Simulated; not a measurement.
## How well defined is a computed U? EuF2 by linear response

```cif
data_structure
_symmetry_space_group_name_H-M 'Fm-3m'
_symmetry_Int_Tables_number 225
_cell_length_a 5.7960
_cell_length_b 5.7960
_cell_length_c 5.7960
_cell_angle_alpha 90.000
_cell_angle_beta 90.000
_cell_angle_gamma 90.000
_cell_volume 194.71
loop_
_atom_site_label
_atom_site_type_symbol
_atom_site_symmetry_multiplicity
_atom_site_Wyckoff_symbol
_atom_site_fract_x
_atom_site_fract_y
_atom_site_fract_z
_atom_site_occupancy
Eu1 Eu 4 a 0.00000 0.00000 0.00000 1
F1 F 8 c 0.25000 0.75000 0.75000 1
```

Plane waves and PAW, scalar-relativistic (no spin–orbit coupling), 6×6×6 k-mesh, space group Fm-3m; spin: collinear, parallel start. U acts on the Eu 4f shell and is computed by perturbation theory on the q mesh given, once.

**Question.** Which U does each protocol give?

**Answer.** 
| functional | mode | start | q mesh | projectors | cutoff (eV) | U (eV) | occupation in the last response cycle | gap with U | largest moment with U (μB) |
| --- | --- | --- | --- | --- | --- | --- | --- | --- | --- |
| PBE | one shot | U = 0 | 2×2×2 | all electron orthogonalised atomic | 420 | Eu 4f: 8.39 | 6.99 | 3.61 eV | 6.77 |
| PBE | one shot | U = 0 | 1×1×1 | all electron orthogonalised atomic | 420 | Eu 4f: 4.35 | 6.99 | 1.74 eV | 6.76 |
| PBE | one shot | U = 0 | 2×2×2 | atomic | 420 | Eu 4f: 9.84 | 7.00 | 3.98 eV | 6.79 |

U is the difference of the inverse responses of the shell's occupation to a shift of its level, χ0⁻¹ − χ⁻¹. For the run that gives 8.39 eV: 1/(-0.2655) − 1/(-0.08204) = -3.77 + 12.19 = 8.42 eV (rounding, and the run's inverting the responses of all sites together, shift the last digit). χ0 is the response at fixed potentials; the self-consistent χ is smaller in size, because the electrons' repulsion opposes the change. With all else alike, changing the q mesh from 2×2×2 to 1×1×1 moves U by -4.04 eV; changing the projectors from all electron orthogonalised atomic to atomic moves U by +1.45 eV. The values for Eu 4f spread over 5.5 eV, so a U holds for its own projectors and protocol alone. Of 5 runs of this kind 2 are left out: 2 didn't converge.

Caveats: U still moves with the q mesh, and no finer one shows it settled; near a full or half-full shell U depends strongly on the state from which it is measured; only parallel moments were run, and the real order may differ.

The occupations of 6.99 to 7.00 and moments of 6.76 to 6.79 μB describe divalent Eu with a half-filled, high-spin 4f shell, whichever U is used. Exchange splitting leaves one spin channel full and the other empty, so the f count barely responds to U.

The gap does respond, rising from 1.74 to 3.98 eV, but by less than U itself. This suggests a 4f-to-5d/6s gap: U lowers the filled f states, while the conduction edge, outside the corrected shell, stays nearly fixed. A gap between the two f channels would follow U more closely.

The low U from the 1×1×1 mesh doesn't indicate weaker repulsion on Eu. That mesh shifts all Eu sites in phase and so probes a collective response, whereas a local U requires the response to a shift on a single site. Matching a measured gap wouldn't validate any of these U values either, because an error in the position of the 5d/6s states could offset one in the 4f level.

Cost: 3 timed runs behind this (inputs of 3 atoms) took 7.1 to 15 s of wall time each, on 4 threads of Arm Neoverse V1. Launch command: `dft run input.yaml --threads 4 --pin off --max-ram 6144MiB --backend cpu --events-out ev --progress --plain --runs-dir out`. The hosts were shared, so the times are rough. The program was a development build.
